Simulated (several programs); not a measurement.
# What each method gives for KYSe2 (ordering on rocksalt)

KYSe2, ordered on the rocksalt lattice (R-3m) with 4 atoms a cell, relaxed with r2SCAN in the unnamed code, was computed with several methods. Space group R-3m (No. 166), trigonal; a = 4.200 Å, c = 22.831 Å in the conventional setting, 29.07 Å³ an atom. K is surrounded by 6 Se at 3.30 Å; Y is surrounded by 6 Se at 2.89 Å; Se is surrounded by 3 Y at 2.89 Å and 3 K at 3.30 Å. Simulation only: spin-unpolarised, and no claim that this is the phase found in nature.

```cif
data_structure
_symmetry_space_group_name_H-M 'R-3m:H'
_symmetry_Int_Tables_number 166
_cell_length_a 4.2003
_cell_length_b 4.2003
_cell_length_c 22.8312
_cell_angle_alpha 90.000
_cell_angle_beta 90.000
_cell_angle_gamma 120.000
_cell_volume 348.83
loop_
_atom_site_label
_atom_site_type_symbol
_atom_site_symmetry_multiplicity
_atom_site_Wyckoff_symbol
_atom_site_fract_x
_atom_site_fract_y
_atom_site_fract_z
_atom_site_occupancy
K1 K 3 a 0.00000 0.00000 0.00000 1
Y1 Y 3 b 0.66667 0.33333 0.83333 1
Se1 Se 6 c 0.33333 0.66667 0.90209 1
```

Gaps and times are for a single point on this cell; volume and bulk modulus come from each method's own relaxation or energy curve at fixed shape, which is too stiff where a cell has free coordinates or axes. Times are rough, from shared hosts (Arm Neoverse V1; Arm Neoverse V2), and each method has its own mesh and cell size. A dagger marks a closed or tiny gap in a crystal that DFT finds insulating: a failure of the method or a wrong SCF state. A double dagger marks a value from a curve with shape and coordinates held. PM6 (MOPAC), PM7 (MOPAC), GFN1-xTB (tblite), GFN2-xTB (tblite) treat a cluster of cells at its zone centre, which samples few k points: where these miss a band edge, the gap comes out too large for that reason alone. Gaps from k meshes are read at a limited set of points (mesh, symmetry points, PBE's band edges), so each method's own least gap may be somewhat smaller. xTB and the PM methods were fitted mostly to molecules, and can miss a solid's gap by electronvolts. Minimal bases can be far off for gaps. Times of the plane-wave ladder aren't listed, since it ran on unlike processors and cards. G0W0 is at finite bands, cutoff and mesh. d marks a direct gap, i an indirect one (no mark: not told apart), a dash a value that wasn't computed or didn't pass its checks.

```csv
method,kind,gap (eV),own volume (Å³/atom),bulk modulus (GPa),atoms computed,processor time
light PBE (260 eV and a coarse mesh),light plane-wave,1.94 i,–,–,4,2.4 s
GFN1-xTB (tblite),tight binding,0.00†,28.39‡,31‡,cluster,–
GFN2-xTB (tblite),tight binding,1.69,–,–,cluster,–
PBE,semilocal,1.94 i,29.47,45‡,4,–
PM7 (MOPAC),semi-empirical,5.74,–,–,cluster,–
r2SCAN,semilocal,2.36 i,29.07,50‡,4,–
PM6 (MOPAC),semi-empirical,3.96,–,–,cluster,–
PBE/single zeta (GPAW),small basis,2.23 i,–,–,4,–
PBE/SZV (CP2K),small basis,1.84 i,29.15‡,53‡,4,–
PBE/DZVP (CP2K),small basis,1.93 i,29.45‡,46‡,4,–
G0W0@PBE (140 eV screening cutoff),many-body,3.27,–,–,4,–
```

Against r2SCAN (2.36 eV) and with closed or daggered gaps left aside, the nearest gap at the points sampled is that of PBE/single zeta (GPAW) (-0.13 eV) and the farthest that of PM7 (MOPAC) (+3.38 eV). r2SCAN is only a yardstick of convenience: semilocal gaps usually lie below measured ones, which GLLB-SC and hybrids aim to mend.

Volumes against r2SCAN's: PBE +1.4 %.

Runs without a result: GLLB-SC (GPAW) (single point, out of time).

The runs are scalar-relativistic, without spin-orbit coupling.
